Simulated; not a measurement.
Abstraction of Cl: C2H4Cl2Si + C4H9 → C2H4ClSi + C4H9Cl

Species: C2H4Cl2Si `C=C[SiH](Cl)Cl`, singlet; C4H9 (1-butyl radical) `[CH2]CCC`, doublet; C2H4ClSi `C=C[SiH]Cl`, doublet; C4H9Cl (1-chlorobutane) `CCCCCl`, singlet. A radical takes Cl: the energy is the difference in strength between the Si–Cl bond broken and the C–Cl bond made.

Shapes, held fixed at every level: PBE0-D4/def2-TZVP. Flexible molecules stand in one conformer, not always the lowest. Programs: an electronic-structure code. The zero-point and thermal change to 298 K, harmonic and unscaled (PBE0-D4/def2-TZVP), is +7.6 kJ/mol.

| level | kind | ΔH(298 K) (kJ/mol) | less CCSD(T)/def2-SVP | core time (sum over the molecules) |
| --- | --- | --- | --- | --- |
| MP2/def2-TZVPP | perturbation theory | +125.3 | +21.7 | – |
| PBE-D4/def2-TZVPP | GGA | +92.3 | -11.3 | 40 s |
| r2SCAN-D4/def2-TZVPP | meta-GGA | +113.9 | +10.3 | 61 s |
| B3LYP-D4/def2-TZVPP | global hybrid | +108.1 | +4.5 | 68 s |
| wB97M-V/def2-TZVPP | range-separated hybrid | +115.8 | +12.2 | 2.5 min |
| wB97X-V/def2-TZVPP | range-separated hybrid | +111.8 | +8.2 | 1.9 min |
| B2PLYP/def2-TZVPP | double hybrid | +111.7 | +8.1 | 81 s |
| CCSD(T)/def2-SVP | coupled cluster or CI | +103.6 | 0.0 | 2.1 min |

The highest level, CCSD(T)/def2-SVP, gives ΔH(298 K) = +103.6 kJ/mol; the levels span +92.3 to +125.3. The column of differences is taken from that level and isn't an error. No measured value is set beside it here. Spin contamination: C2H4ClSi (⟨S²⟩ up to 0.87). Open shells run unrestricted. Core time is wall time times threads, on shared x86 and Arm servers, and rough.

Chlorine transfer from silicon to the primary alkyl radical is strongly endothermic at every level, so the Si–Cl bond broken is clearly stronger than the C–Cl bond formed. The main reason is bond polarity: silicon is much more electropositive than carbon, which gives its bond to chlorine a larger ionic contribution. Any delocalisation of the unpaired electron from silicon into the vinyl group is evidently too weak to offset this.

The reverse reaction is correspondingly downhill, in line with the familiar use of silyl radicals to take halogen from alkyl halides. An alkyl radical is therefore unlikely to consume the chlorosilane by this route, and addition to the vinyl group is probably the more favourable path.

MP2 gives the most endothermic value, probably because spin contamination raises the energy of the product silyl radical too far. Since the coupled-cluster calculation uses a smaller basis than the others, the closeness of B3LYP-D4 to it doesn't establish that functional as the most accurate here.

Cost: 36 timed runs behind this (inputs of 8 to 14 atoms) took 0.9 s to 2.7 min of wall time each (median 4.6 s), on 4 threads of various AMD EPYC, Arm Neoverse and Intel Xeon processors (where recorded). Among them: PBE-D4/def2-TZVPP single point (4 runs, 8 to 14 atoms), 0.9 to 3.4 s each; B3LYP-D4/def2-TZVPP single point (4 runs, 8 to 14 atoms), 1.6 to 5.5 s each; r2SCAN-D4/def2-TZVPP single point (4 runs, 8 to 14 atoms), 1.5 to 6.5 s each; MP2/def2-TZVPP single point (13 atoms), 8 s; wB97M-V/def2-TZVPP single point (4 runs, 8 to 14 atoms), 3.5 to 14 s each; PBE0-D4/def2-TZVP vibrational analysis (4 runs, 8 to 14 atoms), 49 s to 2.7 min each. Each time covers all that its run computed. Some hosts were shared, and the program was a development build.
